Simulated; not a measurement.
BaO in the zincblende structure, explained

The computed numbers are results of PBEsol, scalar-relativistic (no spin polarisation) in a plane-wave PAW code at 420 eV, Γ-centred 10×10×10 mesh, 0.05 eV Gaussian smearing; PAW files: the program's generated set soft_2.

This is a trial structure: the heavier alkaline earths' oxides and chalcogenides take the rock-salt structure.

The relaxed structure (symmetry read at 0.01 Å). Symmetry: F-43m, No. 216, cubic system. The conventional cell has a = 5.862 Å, b = 5.862 Å, c = 5.862 Å, α = 90.00°, β = 90.00°, γ = 90.00°. Ba (site symmetry -43m) has 4 O at 2.54 Å as nearest neighbours. Around O (site symmetry -43m) lie 4 Ba at 2.54 Å. (Shells end 15 % past the nearest neighbour.)

**Question.** Should it be a metal or an insulator?

**Answer.** Formal charges Ba²⁺, O²⁻ balance and leave closed shells on every ion, so a band insulator is expected, and the gap is 2.27 eV.

**Question.** What kind of gap is it?

**Answer.** It is indirect: 2.27 eV, against 3.56 eV for the smallest direct gap. Within 0.6 eV of the edges the projected states are 93 % O 2p at the top of the valence band and 74 % Ba 6s at the bottom of the conduction band. The lowest excitation takes an electron from O back to Ba, as in polar semiconductors.

**Question.** How stiff is it, in energy terms?

**Answer.** B0·V0 = 54.1 GPa × 25.17 Å³ = 8.49 eV/atom sets the scale: near the minimum ΔE ≈ ½ B0 V0 x², with x = V/V0 − 1, and a pressure of 0.5 GPa squeezes the volume by about 1 %. At the ends of the curve: x = −4.0 % predicts 6.7 meV/atom and the run gives 7.2; x = +4.0 % predicts 6.9 meV/atom and the run gives 6.5. Compression costs more and expansion less than the parabola says, since the crystal stiffens as it shrinks; B0′ measures that.

**Question.** Which Debye temperature follows from the elastic moduli?

**Answer.** K = 54 GPa and G = 10.0 GPa (Hill). With a density of 5.056 g/cm³ (mean mass 76.7 u, 25.18 Å³/atom), K = 54.1 and G = 9.97 GPa from the unrounded constants, v_l = √((K + 4G/3)/ρ) = 3650 m/s and v_t = √(G/ρ) = 1400 m/s. The mean [(1/v_l³ + 2/v_t³)/3]^(−1/3) is 1590 m/s, and θ_D = (ħ/k_B)(6π²/V)^(1/3) v_m ≈ 160 K, with V the volume an atom.

All results together:

- Volume: 25.18 Å³/atom
- Band gap: 2.27 eV
- Smallest direct gap: 3.56 eV
- Formation energy from the elements (0 K, uncorrected): -2.53 eV/atom
- Bulk modulus (Birch–Murnaghan): 54 GPa
- Shear modulus (Hill): 10.0 GPa
- Young's modulus: 28 GPa
- Poisson's ratio: 0.41
- Elastically stable: yes

Semilocal functionals underestimate band gaps, commonly by a third or more. Spin–orbit coupling, which matters for such heavy elements, is left out.

Wall-clock times with 2 atoms in the input, where recorded: PBEsol single point (5 runs), 1.6 to 4.8 s each; PBEsol elastic-constant run, 38 s. They ran on 4 threads (processor not recorded). This isn't a like-for-like benchmark. The program was a development build.
